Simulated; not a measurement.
**GdTl3 (AuCu3 type): zero-pressure volume and bulk modulus with RPBE + D4**

An exercise on one series of results from a longer session: the logs are not shown, and one member is left open.

Computed with an electronic-structure code (DFT RPBE + D4 with U = 6 eV on Gd 4f, scalar-relativistic, plane waves, PAW, unless a step's input says otherwise).

2 further runs of the same task are left out: 1 that didn't finish, 1 set aside as unsound or not needed.

## The structure to begin with

It takes space group Pm-3m (No. 221, cubic). The conventional cell has a = 4.690 Å, b = 4.690 Å, c = 4.690 Å, α = 90.00°, β = 90.00°, γ = 90.00°. Gd (site symmetry m-3m) has 12 Tl at 3.32 Å as nearest neighbours. Tl (site symmetry 4/mmm) has 4 Gd at 3.32 Å and 8 Tl at 3.32 Å as nearest neighbours.

Structure file:

```
CELL_PARAMETERS angstrom
4.69000 0.00000 0.00000
0.00000 4.69000 0.00000
0.00000 0.00000 4.69000
ATOMIC_POSITIONS crystal
Gd 0.00000 0.00000 0.00000
Tl 0.00000 0.50000 0.50000
Tl 0.50000 0.50000 0.00000
Tl 0.50000 0.00000 0.50000
```

At PBE+U (U_eff = 6 eV on Gd 4f), an earlier run found 4.01 GPa for this cell of 25.790 Å³/atom (6×6×6 mesh), metallic, moments in the atoms' spheres Gd 7.18 μB. The cell is compressed at this level.

The first run:

The input, input.yaml:

```yaml
crystal:
  lattice:
    - [4.6899983482, 0.0, 0.0]
    - [0.0, 4.6899983482, 0.0]
    - [0.0, 0.0, 4.6899983482]
  atoms:
    - { symbol: Gd, position: [0.0, 0.0, 0.0], spin: 7.9 }
    - { symbol: Tl, position: [0.0, 0.5, 0.5] }
    - { symbol: Tl, position: [0.5, 0.5, 0.0] }
    - { symbol: Tl, position: [0.5, 0.0, 0.5] }
basis:
  ecutwfc: 420
  ecutrho_ratio: 4
kpoints:
  mp_grid: { grid: [6, 6, 6] }
hamiltonian:
  xc: rpbe
  dispersion: d4
  hubbard: { sites: [{ species: Gd, l: f, u_eff: 6.0 }] }
scf:
  occupations: { method: gaussian, width: 0.05 }
  lower_state_search: "off"
output:
  forces: true
  stress: true
  eigenvalues: true
  populations: true
  hubbard: { sites: [{ species: Gd, l: f }] }
magnetization:
  spin_polarized: true
checkpoint:
  read: start.run
  write: ck
  compress: false
  write_wavefunctions: false
  write_every: 100000
```

start.run holds the state of a PBE+U run on this cell.

Launch:

```bash
$ dft run input.yaml --threads 4 --pin off --max-ram 6144MiB --backend cpu --events-out ev --progress --plain --runs-dir out
```

Among the steps run: At the given cell; Stepping to 26.187 Å³/atom; Stepping to 26.890 Å³/atom; Volume × 0.98 of the new zero; Volume × 1.02 of the new zero; Volume × 0.96 of the new zero; Volume × 1.04 of the new zero.

One table of the session follows, with a row left open; its other results are not shown here.

It belongs to the step «Energy and pressure against volume». 

```
volume (Å³/atom)  energy (meV/atom)  pressure (GPa)
          25.814               7.32            2.25
          26.352               1.79            1.06
          26.890               0.00            0.01
          27.428                  ?               ?
          27.966               6.06           -1.76
```

Estimate the missing values for volume (Å³/atom) = 27.428.

Worked estimate for «energy (meV/atom)». A straight line through the neighbours (26.890, 0.00) and (27.966, 6.06) gives 0.00 + (6.06 − 0.00) × (27.428 − 26.890) / (27.966 − 26.890) = 3.03; a parabola fitted to 3 rows on both sides gives 1.42.

As computed: energy (meV/atom): 1.55; pressure (GPa): -0.93. In «energy (meV/atom)» the line misses by +1.48 and the parabola by -0.13.

Caveats from the session: Warnings in the runs' records: filled band counts differ across k points.

Timing: 8 of the runs behind this (inputs of 4 atoms) took 6.6 to 11 s of wall time each (median 10 s), on 4 threads of AMD EPYC (Zen 3). Of these: PBE+U single point, 6.6 s. The hosts were shared, so the times are rough. The program was a development build.
